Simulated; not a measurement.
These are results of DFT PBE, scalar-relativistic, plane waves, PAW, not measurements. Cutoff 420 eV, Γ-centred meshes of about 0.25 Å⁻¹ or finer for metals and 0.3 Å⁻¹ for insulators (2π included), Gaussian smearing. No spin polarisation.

This relaxed Ti4RuC cell comes from a structure search over trial cells.

```xyz
12
Lattice="3.0796 0.0000 0.0000 0.0000 3.0796 0.0000 0.0000 0.0000 17.9723" Properties=species:S:1:pos:R:3 pbc="T T T"
Ti    0.0000    1.5398   11.7646
Ti    1.5398    0.0000    3.1856
Ti    1.5398    0.0000   16.9610
Ti    0.0000    1.5398   14.7867
Ti    0.0000    1.5398    1.0114
Ti    1.5398    0.0000    6.2078
Ti    1.5398    0.0000    9.9332
Ti    0.0000    1.5398    8.0391
Ru    1.5398    0.0000   13.3311
Ru    0.0000    1.5398    4.6413
C     1.5398    0.0000    1.1129
C     0.0000    1.5398   16.8594
```

**Question.** Is it a true minimum?

**Answer.** As far as tested, yes. The phonons on a 2×2×1 q mesh of the computed 12-atom cell show no imaginary mode. (Phonon run: 10×10×2 k mesh, Gaussian smearing of 0.10 eV.) After random moves of the atoms it relaxes back. The optical modes at Γ run from 65 to 625 cm⁻¹, and the highest mode on the mesh lies at 647 cm⁻¹. Ti on its first site is surrounded by 4 Ru at 2.68 Å, 4 Ti at 2.85 Å, 5 Ti at 3.02–3.08 Å and 1 Ti at 3.73 Å; Ti on its second site is surrounded by 1 C at 2.07 Å, 4 Ru at 2.62 Å and 9 Ti at 3.02–3.08 Å; Ru is surrounded by 8 Ti at 2.62–2.68 Å, 4 Ru at 3.08 Å and 1 Ti at 3.40 Å; C is surrounded by 6 Ti at 2.07–2.18 Å; 2 more sites not described.

Phonons of metals hang on the k mesh and the smearing.

Wall-clock times, where recorded: PBE cell relaxation (12 atoms), 5.5 min on one thread; PBE phonon run, 63 min on 3 threads. They ran on AMD EPYC (Zen 3). Launch command of the longer: `dft run input.yaml --threads 3 --pin off --max-ram 7680MiB --backend cpu --events-out ev --progress --plain --runs-dir out`. Each time covers all that its run computed. The hosts were shared, so the times are rough. The program was a development build.
